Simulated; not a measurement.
**Pressure against volume in Ca3CrSe4**

The structure comes from a generated guess, relaxed at this level; another structure or a mixture of phases may lie lower.

These are results of an electronic-structure code, DFT PBE, scalar-relativistic, plane waves, PAW, not measurements. Cutoff 420 eV, Γ-centred 6×6×6 mesh (8-atom cell), Gaussian smearing of 0.10 eV, collinear spin.

```xyz
8
Lattice="5.8213 0.0000 0.0000 0.0000 5.8213 0.0000 0.0000 0.0000 5.8213" Properties=species:S:1:pos:R:3 pbc="T T T"
Ca    0.0000    2.9106    2.9106
Ca    2.9106    0.0000    2.9106
Ca    2.9106    2.9106    0.0000
Cr    0.0000    0.0000    0.0000
Se    2.9106    0.0000    0.0000
Se    0.0000    2.9106    0.0000
Se    0.0000    0.0000    2.9106
Se    2.9106    2.9106    2.9106
```

The cell was set to several volumes, with shape and atoms relaxed at each where symmetry leaves them free. Pressure is positive in compression, and energies count from the lowest row. No row has a gap on its mesh.

| row | V (Å³/atom) | P (GPa) | ΔE (meV/atom) | largest moment (μB) |
| --- | --- | --- | --- | --- |
| 1 | 21.699 | 8.59 | 71.0 | 3.67 |
| 2 | 22.439 | ? | ? | ? |
| 3 | 23.179 | 3.62 | 15.8 | 3.74 |
| 4 | 23.918 | 1.67 | 3.7 | 3.77 |
| 5 | 24.658 | 0.00 | 0.0 | 3.81 |
| 6 | 25.398 | -1.44 | 3.4 | 3.84 |
| 7 | 26.138 | -2.66 | 13.0 | 3.87 |
| 8 | 27.124 | -4.02 | 33.7 | 3.90 |

**Question.** Find B = −V·ΔP/ΔV from rows 4 and 6 and from rows 1 and 3, and from the two its slope B′ and its value B0 at zero pressure.

**Answer.** Rows 4 and 6 give −(23.918 + 25.398)/2 × (-1.44 − (1.67))/(25.398 − 23.918) = 51.8 GPa at a mean pressure of 0.11 GPa. Rows 1 and 3 give −(21.699 + 23.179)/2 × (3.62 − (8.59))/(23.179 − 21.699) = 75.4 GPa at a mean pressure of 6.11 GPa. So B′ = (75.4 − 51.8)/(6.11 − (0.11)) = 3.93 and B0 = 51.8 − 3.93 × (0.11) = 51.4 GPa. A third-order Birch–Murnaghan fit to all the energies gives B0 = 51.5 GPa and B′ = 4.2.

**Question.** Estimate the pressure and energy of row 2.

**Answer.** From row 5, V0 = 24.658 × (1 + (0.00)/51.4) = 24.658 Å³/atom. Murnaghan's form P = (B0/B′)·[(V0/V)^B′ − 1] gives (51.4/3.93) × [(24.658/22.439)^3.93 − 1] = 5.87 GPa; the computed pressure is 5.91 GPa, so the estimate is off by -0.04 GPa. The work of compression from row 3, with the mean of the two pressures, gives ΔE = 15.8 + (5.87 + 3.62)/2 × (23.179 − 22.439)/160.2 × 1000 = 37.7 meV/atom (1 eV/Å³ = 160.2 GPa); the computed value is 37.7 meV/atom. Its largest moment is 3.70 μB.

No Hubbard U is applied to the 3d shell of Cr. Another magnetic order may lie lower. All volumes keep the k mesh of the relaxed cell. A later test with randomly moved atoms came back to the same energy, though modes that don't fit the test's cell weren't probed.

Wall-clock times with 8 atoms in the input, where recorded: PBE single point (7 runs), 51 to 60 s each; PBE cell relaxation (2 runs), 30 s to 2.8 min each. They ran on one thread of Intel Xeon at 2.7 GHz. Launch command: `dft run input.yaml --threads 1 --pin off --max-ram 2560MiB --backend cpu --events-out ev --progress --plain --runs-dir out`. The times give a sense of scale, and aren't a controlled comparison. The hosts were shared with other jobs. The program was a development build.
